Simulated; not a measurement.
**Sb started on an Al site in zincblende AlN, 64 atoms, charge +2**

All numbers come from an electronic-structure code (PAW, plane waves, no spin–orbit coupling) at the single k point (¼, ¼, ¼) without its symmetry partners. The atoms were relaxed with PBEsol in a fixed cell; other functionals are single points on those atoms unless said otherwise. The valence top and gap of the host come from its small cell on a dense mesh, with the band extrema sought between the mesh points, lined up by the mean potential, PBEsol gap 3.19 eV, HSE06 gap 4.55 eV. The charge correction uses an assumed dielectric constant of 8.5.

Cell: a = 8.755 Å, b = 8.755 Å, c = 8.755 Å, α = 90.00°, β = 90.00°, γ = 90.00°.

Nearest atoms after relaxation, from the placed atom (for vacancies from the middle of the vacant sites): N at 1.99 Å, N at 1.99 Å, N at 1.99 Å, N at 1.99 Å, Al at 3.17 Å, Al at 3.17 Å, Al at 3.17 Å, Al at 3.17 Å.

Chemical potentials μ are those of reference phases of the elements at zero temperature by the same functional (the usual solids, diamond for C, grey Sn, and the molecules H2, N2, O2, F2, Cl2, Br2 and S8).

```tsv
functional	E(defect) − E(host) − Σ nμ + q·E_VBM (eV)	monopole (eV)	alignment (eV)	formation energy at E_F = VBM (eV)	moment (μB)	wall time, shared host
PBEsol	0.07	1.10	0.44	1.61	0 (no spin)	23 s on NVIDIA H100 (relaxation)
```

Estimate the formation energy and moment that HSE06 gives on these atoms.

0.30 eV at E_F = VBM (-1.27 eV before the monopole term 1.10 eV and the alignment 0.47 eV), moment 0 (no spin).

How does the monopole term follow by hand for this cubic cell?

q²·α·e²/(4πε₀)/(2εL) with the Madelung constant α = 2.837 and e²/4πε₀ = 14.40 eV·Å: 4 × 2.837 × 14.40 / (2 × 8.5 × 8.755) = 1.10 eV.

HSE06 one-electron levels near the gap (the ten most localised at most), from the host's valence top, not corrected for the charge's images:

```tsv
level (eV)	spin	filling	atoms sharing it	element of the atom with most weight
-0.13	both	2.00	28.8	spread
-0.13	both	2.00	28.8	spread
-0.13	both	2.00	34.0	spread
0.00	both	2.00	38.7	spread
0.00	both	2.00	38.7	spread
```

All elements are taken at their own reference at once; growth conditions shift these energies, within the limits that competing phases set.

One k point and a cell of this size can leave errors of several tenths of an eV in such numbers.
